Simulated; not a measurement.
# Structure optimisation: germanium, hcp

These are results of DFT, LDA (PW92), plane waves (420 eV) with PAW, scalar-relativistic, not measurements. The PAW files were generated under PBE, with cores re-solved for the functional.

k-point mesh 12×12×7, Fermi-Dirac smearing 0.1 eV, no spin polarisation. Cell and atoms relax.

Starting structure:

```yaml
crystal:
  lattice:
    - [3.0076538696, 0.0, 0.0]
    - [-1.5038269348, 2.6047046568, 0.0]
    - [0.0, 0.0, 4.911498769]
  atoms:
    - { symbol: Ge, position: [0.3333333333, 0.6666666667, 0.25] }
    - { symbol: Ge, position: [0.6666666667, 0.3333333333, 0.75] }
hamiltonian:
  xc: lda
  pseudopotentials:
    kind: paw
    paw:
      Ge: "pseudopotentials/Ge.paw"
basis:
  ecutwfc: 420
  fft_grid_basis: typed
kpoints:
  mp_grid: { grid: [12, 12, 7], shift: [0, 0, 0] }
magnetization:
  spin_polarized: false
scf:
  occupations: { method: fermi_dirac, width: 0.1 }
relax:
  max_steps: 60
  f_tol: 0.01
  cell: {}
output:
  write_density: true
  write_potential: true
  elf: true
  volumetric_format: npy
```

Problem. The pressure at the start is -4.7 GPa. By how much does the volume change?

Solution. From 19.24 to 17.95 Å³ per atom, -6.7 %. The final cell has a = 2.989 Å, c = 4.640 Å (c/a = 1.552).

Problem. How much energy does the relaxation gain?

Solution. 28.5 meV per atom.

Path of the relaxation (the plane waves are chosen anew near the end, which can shift the energy a little):

```
step  E − E(final) (meV/atom)  V (Å³/atom)  P (GPa)  max force (eV/Å)
   0                    28.45       19.238    -4.67             0.000
   1                     4.21       17.472     2.00             0.000
   2                     0.29       17.897     0.13             0.000
   3                    -0.31       17.950     0.00             0.000
   4                    -0.33       17.947     0.00             0.000
   5                     0.00       17.947     0.01             0.000
```

The run behind this (2 atoms in its input) took 3.5 s of wall time on 2 threads of AMD EPYC 9R45 (Zen 5). The host was shared, so the time is rough. The program was a development build.
